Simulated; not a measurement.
# Relaxing an invented In2Se3 structure

Computed with DFT PBE, scalar-relativistic, plane waves, PAW. Cutoff 420 eV, Gaussian smearing, Γ-centred meshes. Cell and atoms relax first on a coarse mesh and then on a finer one. In between, the cell is made exact in the group found at 0.06 Å. In metals the finer mesh still leaves noise of several meV/atom or more. The steps can't lower the symmetry of their start. No spin polarisation.

A trial structure of In2Se3 was built thus: random cell by space group and Wyckoff sites (Pm-3m, No. 221). The dimensions are guesses.

```
CELL_PARAMETERS angstrom
5.24751 0.00000 0.00000
0.00000 5.24751 0.00000
0.00000 0.00000 5.24751
ATOMIC_POSITIONS crystal
In 0.50000 0.50000 0.50000
In 0.00000 0.00000 0.00000
Se 0.00000 0.50000 0.50000
Se 0.50000 0.00000 0.50000
Se 0.50000 0.50000 0.00000
```

Energies over the elements count from the elements' standard structures at the same level, with no fitted energy shifts.

Task: Which structure results?

Result: The symmetry stays Pm-3m (No. 221). The volume per atom grows by 6.4 %, from 28.9 to 30.8 Å³. The shortest distance goes from 2.62 Å (In–Se) to 2.68 Å (In–Se). Conventional cell: a = 5.357 Å. Around In on its first site lie 6 Se at 2.68 Å; In on its second site is surrounded by 12 Se at 3.79 Å (long against covalent radii, as for large ions); Se has 2 In at 2.68 Å, 4 In at 3.79 Å and 8 Se at 3.79 Å.

```cif
data_structure
_symmetry_space_group_name_H-M 'Pm-3m'
_symmetry_Int_Tables_number 221
_cell_length_a 5.3573
_cell_length_b 5.3573
_cell_length_c 5.3573
_cell_angle_alpha 90.000
_cell_angle_beta 90.000
_cell_angle_gamma 90.000
_cell_volume 153.76
loop_
_atom_site_label
_atom_site_type_symbol
_atom_site_symmetry_multiplicity
_atom_site_Wyckoff_symbol
_atom_site_fract_x
_atom_site_fract_y
_atom_site_fract_z
_atom_site_occupancy
In1 In 1 b 0.50000 0.50000 0.50000 1
In2 In 1 a 0.00000 0.00000 0.00000 1
Se1 Se 3 c 0.00000 0.50000 0.50000 1
```

Task: Give its energy and gap.

Result: The formation energy is +0.11 eV/atom. The gap on the 8×8×8 mesh of the 5-atom cell is 0 eV (a metal).

A positive value: parting into the elements would lower its energy.

The last run used Gaussian smearing of 0.10 eV. The cell is a metal run without spin; a magnetic state may lie lower. The reference form of Se is held partly by dispersion forces, which this level lacks. A structure relaxed within its symmetry needn't be a true minimum. Another cell of In2Se3 relaxed alike, in P6/mmm, lies 27 meV/atom lower, so this cell isn't the stable form at this level.

Wall time of the runs with 5 atoms in the input, where recorded: PBE single point, 2.5 s; PBE cell relaxation (3 runs), 8.2 to 95 s each. They ran on one thread of AMD EPYC 7R13 (Zen 3). Launch command: `dft run input.yaml --threads 1 --pin off --max-ram 2560MiB --backend cpu --events-out ev --progress --plain --runs-dir out`. This isn't a like-for-like benchmark. The hosts were shared with other jobs. The program was a development build.
